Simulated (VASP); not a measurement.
# CHCl₂F: constrained RPA: how the levels kept from screening move one pair's Coulomb integrals

CHCl₂F, molecule in box, 5 atoms in the cell. PBE, constrained RPA for the effective Coulomb interaction; PAW potentials F_GW, C_GW, Cl_GW, H_GW (PBE set).

Room added around the molecule (Å): 8; Target states: HOMO and LUMO; Empty bands asked for: 330; Cutoff of the response function (eV): 80.

## Input

INCAR.step1:
```
SYSTEM = HCCl2F
ALGO = Normal
EDIFF = 1E-7
ENCUT = 490
GGA = PE
ISMEAR = -1
LASPH = .True.
LCHARG = .False.
LWAVE = .True.
NELM = 150
PREC = Accurate
SIGMA = 0.02
```

INCAR.step2, as INCAR.step1 but for:
```
- NELM = 150
+ LOPTICS = .True.
+ NBANDS = 343
+ NELM = 40
+ NELMIN = 12
```

INCAR.step3:
```
SYSTEM = HCCl2F
ALGO = CRPA
ENCUT = 490
ENCUTGW = 80
GGA = PE
ISMEAR = -1
LASPH = .True.
LCHARG = .False.
LOCALIZED_BASIS = BLOCH
LWAVE = .False.
NBANDS = 344
NTARGET_STATES = 13 14
PREC = Accurate
PRECFOCK = Fast
SIGMA = 0.02
```

INCAR.step4, as INCAR.step3 but for:
```
+ NCRPA_BANDS = 13 14
```

INCAR.step5 to INCAR.step6 change the same tag again: NCRPA_BANDS = 12 13 14 15, 11 12 13 14 15 16.

KPOINTS:
```
k-points
0
Gamma
  1 1 1
```

POSCAR:
```
HCCl2F
1.0
   10.5800000000      0.0000000000      0.0000000000
    0.0000000000      9.9900000000      0.0000000000
    0.0000000000      0.0000000000     10.4000000000
F C Cl H
1 1 2 1
Direct
    0.4281332700      0.5022722800      0.6152644200
    0.4845604900      0.4989589600      0.4999086600
    0.6219423400      0.4002402400      0.5091586500
    0.3780576600      0.4364364400      0.3847355800
    0.5118005700      0.5997597600      0.4717163400
```

Commands (each step's output is kept before the next begins):
```
cat potpaw_PBE.64/F_GW/POTCAR potpaw_PBE.64/C_GW/POTCAR potpaw_PBE.64/Cl_GW/POTCAR potpaw_PBE.64/H_GW/POTCAR > POTCAR
cp INCAR.step1 INCAR
mpirun -np 4 vasp_std > vasp.out
cp INCAR.step2 INCAR
mpirun -np 4 vasp_std > vasp.out
cp INCAR.step3 INCAR
mpirun -np 4 vasp_std > vasp.out
rm WFULL*.tmp
cp INCAR.step4 INCAR
mpirun -np 4 vasp_std > vasp.out
rm WFULL*.tmp
cp INCAR.step5 INCAR
mpirun -np 4 vasp_std > vasp.out
rm WFULL*.tmp
cp INCAR.step6 INCAR
mpirun -np 4 vasp_std > vasp.out
```

## Result

- Smallest screened Coulomb mean in the table (eV): 7.02
- Largest (eV): 7.05

The same integrals with different levels kept from screening:

| Transitions left out of the screening | Number of target states | Screened Coulomb mean (eV) | Screened exchange between states (eV) | Bare exchange between states (eV) |
|---|---|---|---|---|
| nothing | 2 | 7.02 | 0.26 | 0.46 |
| HOMO and LUMO (bands 13 to 14) | 2 | 7.03 | 0.30 | 0.46 |
| HOMO-1 to LUMO+1 (bands 12 to 15) | 2 | 7.04 | 0.30 | 0.46 |
| HOMO-2 to LUMO+2 (bands 11 to 16) | 2 | 7.05 | 0.30 | 0.46 |

Target levels:

| Band | Energy (eV) | Occupation |
|---|---|---|
| 13 | -7.26 | 1.00 |
| 14 | -1.18 | 0.00 |

VASP 6.6.1 took 207 s on 4 cores (Intel Xeon Platinum 8259CL @ 2.50GHz (Skylake/Cascade Lake)), a shared host.
